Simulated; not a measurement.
# BaHg (CsCl type) from its elements: all-electron against pseudopotential results

```yaml
crystal:
  lattice:
    - [4.16016, 0.00000, 0.00000]
    - [0.00000, 4.16016, 0.00000]
    - [0.00000, 0.00000, 4.16016]
  atoms:
    - { symbol: Ba, position: [0.00000, 0.00000, 0.00000] }
    - { symbol: Hg, position: [0.50000, 0.50000, 0.50000] }
```

The cell comes from a relaxation on PAW files under the same functional, begun from a prototype that needn't be the stable phase.

All numbers are r²SCAN results (scalar-relativistic) from the program, with a Γ-centred 9×9×9 k mesh, Fermi–Dirac smearing of 0.05 eV, no spin polarisation. Methods: LAPW: all electrons, basis error target 0.5 meV/atom; PAW: frozen-core files, cutoff 500 eV.

The elements are taken as Ba bcc, Hg alpha-Hg, each relaxed on PAW files under the same functional and computed by the same method as the compound; zero-point and thermal terms are left out.

Spin–orbit coupling is left out, which matters for the heavy atoms. The PAW files were made under PBE.

(1) What is the formation energy by LAPW, and how far do the other methods lie from it?

(2) Give the LAPW value for one formula unit in kJ/mol.

(3) What Bader charges does the PAW density give?

Results:

(1) -0.599 eV/atom; PAW +0.4 meV/atom. The compound is bound against these elements; other compounds of the system weren't compared.

(2) -0.599 eV/atom × 2 atoms × 96.485 kJ/(mol·eV) = -115.6 kJ/mol, at zero temperature and without zero-point motion.

(3) Ba1 +1.15 e, Hg2 -1.15 e.

Timing: of two timed runs behind this (inputs of 2 atoms), the shorter needed 21 s of wall time and the longer 31 s, on one thread of Arm Neoverse V1. Launch command: `dft run input.yaml --threads 1 --pin off --max-ram 2048MiB --backend cpu --events-out ev --progress --plain --runs-dir out`. The hosts were shared, so the times are rough. The program was a development build.
